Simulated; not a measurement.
Computed with DFT PBE, scalar-relativistic, plane waves, PAW. Cutoff 420 eV, Γ-centred meshes of about 0.25 Å⁻¹ or finer for metals and 0.3 Å⁻¹ for insulators (2π included), Gaussian smearing. No spin polarisation.

Structures of SiSn₂, relaxed with PBE:

A.

```
Si Sn
1.0
     4.42440    0.00000    0.00000
    -2.21220    3.83164    0.00000
     0.00000    0.00000   10.87613
Si Sn
2 4
Direct
  0.00000 0.00000 0.10875
  0.00000 0.00000 0.89125
  0.66667 0.33333 0.18504
  0.66667 0.33333 0.44866
  0.33333 0.66667 0.81496
  0.33333 0.66667 0.55134
```

B.

```
Si Sn
1.0
    -2.18313    6.63932    3.14220
     2.18313   -6.63932    3.14220
     2.18313    6.63932   -3.14220
Si Sn
2 4
Direct
  0.90445 0.15445 0.75000
  0.09555 0.84555 0.25000
  0.51154 0.10670 0.40484
  0.48846 0.89330 0.59516
  0.20187 0.10670 0.09516
  0.79813 0.89330 0.90484
```

C.

```
Si Sn
1.0
     4.41660    0.00000    0.00000
    -2.20830    3.82489    0.00000
     0.00000    0.00000   21.91682
Si Sn
4 8
Direct
  0.66667 0.33333 0.08181
  0.00000 0.00000 0.05407
  0.00000 0.00000 0.94593
  0.33333 0.66667 0.91819
  0.66667 0.33333 0.20178
  0.33333 0.66667 0.38319
  0.33333 0.66667 0.25336
  0.00000 0.00000 0.43496
  0.00000 0.00000 0.56504
  0.33333 0.66667 0.79822
  0.66667 0.33333 0.61681
  0.66667 0.33333 0.74664
```

With PBE the energies per atom relative to A are: B +15 meV, C +77 meV.

Question: Does r2SCAN, as single points on these cells at 500 eV, keep the order?

Answer: The order stays A < B < C.

```tsv
cell	group	coarse PBE screen (meV/atom, to 10)	PBE, fine mesh (meV/atom)	r2SCAN at the PBE cell (meV/atom)	r2SCAN pressure (GPa)	gap PBE (eV)	gap r2SCAN (eV)
A	P-3m1	0	0	0	-1.6	0.00	0.00
B	Imma	-20	15	17	-1.6	0.00	0.00
C	P-3m1	70	77	82	-1.6	0.00	0.00
```

Energies count from A, gaps are read on the mesh, and pressure is positive in compression.

Even the lowest cell shown lies +0.11 eV/atom against the elements' standard structures at this level. The zero gap of P-3m1 at 30.7 Å³/atom, Imma, P-3m1 at 30.9 Å³/atom may come from the functional, which often closes small gaps, or the cell may be a true semimetal. With atoms moved at random, A and C came back. B had no clear such test and can be a saddle point.

Wall-clock times, where recorded: r2SCAN single point (3 runs, 6 to 12 atoms), 42 s to 1.8 min each on one thread; PBE cell relaxation (3 runs, 6 to 12 atoms), 2.7 to 5.1 min each on one thread; PBE phonon run, 9.5 min on 3 threads. They ran on Intel Xeon Platinum 8488C (Sapphire Rapids). Launch command of the longest: `dft run input.yaml --threads 3 --pin off --max-ram 7680MiB --backend cpu --events-out ev --progress --plain --runs-dir out`. This isn't a like-for-like benchmark. The hosts were shared, so the times are rough. The program was a development build.
